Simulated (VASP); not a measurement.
CdO (wurtzite): gaps by functional in VASP

```
Cd O
1.0
     3.65007    0.00000    0.00000
    -1.82503    3.16105    0.00000
     0.00000    0.00000    5.63499
Cd O
2 2
Direct
  0.33333 0.66667 0.99052
  0.66667 0.33333 0.49052
  0.33333 0.66667 0.38448
  0.66667 0.33333 0.88448
```

All runs share this cell. Band v is the last that the valence electrons fill when counted band by band, and c is the next. A negative gap between them is a band overlap, as in a metal.

```json
{"level": "PBE", "gap (eV)": "0.00", "least direct gap (eV)": "0.00", "pressure (GPa)": "5.0"}
{"level": "LDA", "gap (eV)": "0.00", "least direct gap (eV)": "0.00", "pressure (GPa)": "-3.8"}
{"level": "PBEsol", "gap (eV)": "0.00", "least direct gap (eV)": "0.00", "pressure (GPa)": "0.1"}
```

Time and hardware: 3 timed runs behind this (inputs of 4 atoms) took 87 to 95 s of wall time each, on one MPI rank of Intel Xeon Platinum 8488C. The hosts were shared with other jobs.
